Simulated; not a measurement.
Guessed and relaxed cells of Lu2Se3

A trial structure of Lu2Se3 was built thus: random cell by space group and Wyckoff sites (Pm-3m, No. 221). The dimensions are guesses.

start.cif

```cif
data_structure
_symmetry_space_group_name_H-M 'P 1'
_symmetry_Int_Tables_number 1
_cell_length_a 5.3696
_cell_length_b 5.3696
_cell_length_c 5.3696
_cell_angle_alpha 90.000
_cell_angle_beta 90.000
_cell_angle_gamma 90.000
_cell_volume 154.82
loop_
_atom_site_label
_atom_site_type_symbol
_atom_site_fract_x
_atom_site_fract_y
_atom_site_fract_z
_atom_site_occupancy
Lu1 Lu 0.50000 0.50000 0.50000 1
Lu2 Lu 0.00000 0.00000 0.00000 1
Se1 Se 0.00000 0.50000 0.50000 1
Se2 Se 0.50000 0.00000 0.50000 1
Se3 Se 0.50000 0.50000 0.00000 1
```

Theory: DFT PBE, scalar-relativistic, plane waves, PAW. Cutoff 420 eV, Gaussian smearing, Γ-centred meshes. Cell and atoms relax first on a coarse mesh and then on a finer one. In between, the cell is made exact in the group found at 0.06 Å. In metals the finer mesh still leaves noise of several meV/atom or more. The steps can't lower the symmetry of their start. No spin polarisation.

end.cif

```cif
data_structure
_symmetry_space_group_name_H-M 'P 1'
_symmetry_Int_Tables_number 1
_cell_length_a 5.2440
_cell_length_b 5.2440
_cell_length_c 5.2440
_cell_angle_alpha 90.000
_cell_angle_beta 90.000
_cell_angle_gamma 90.000
_cell_volume 144.21
loop_
_atom_site_label
_atom_site_type_symbol
_atom_site_fract_x
_atom_site_fract_y
_atom_site_fract_z
_atom_site_occupancy
Lu1 Lu 0.50000 0.50000 0.50000 1
Lu2 Lu 0.00000 0.00000 0.00000 1
Se1 Se 0.00000 0.50000 0.50000 1
Se2 Se 0.50000 0.00000 0.50000 1
Se3 Se 0.50000 0.50000 0.00000 1
```

The symmetry stays Pm-3m (No. 221). The volume per atom shrinks by 6.9 %, from 31.0 to 28.8 Å³. The shortest distance goes from 2.68 Å (Lu–Se) to 2.62 Å (Lu–Se).

```json
{"Volume per atom": "28.84 Å³", "Density": "6.76 g/cm³", "Energy over the elements": "−0.88 eV/atom", "Gap on the 8×8×8 mesh of the 5-atom cell": "0 eV (the bands overlap slightly)"}
```

Formation energies are uncorrected and refer to the elements' standard structures at the same level.

The last run used Gaussian smearing of 0.10 eV. The zero gap may come from the functional, which often closes small gaps. The reference form of Se is held partly by dispersion forces, which this level lacks. A structure relaxed within its symmetry needn't be a true minimum. In all, the 3 runs took 3.7 min on 1 thread of Intel(R) Xeon(R) Processor @ 2.50GHz (Skylake/Cascade Lake), with other jobs on the host. Another cell of Lu2Se3 relaxed alike, in P-62m, lies 0.76 eV/atom lower, so this cell isn't the stable form at this level.
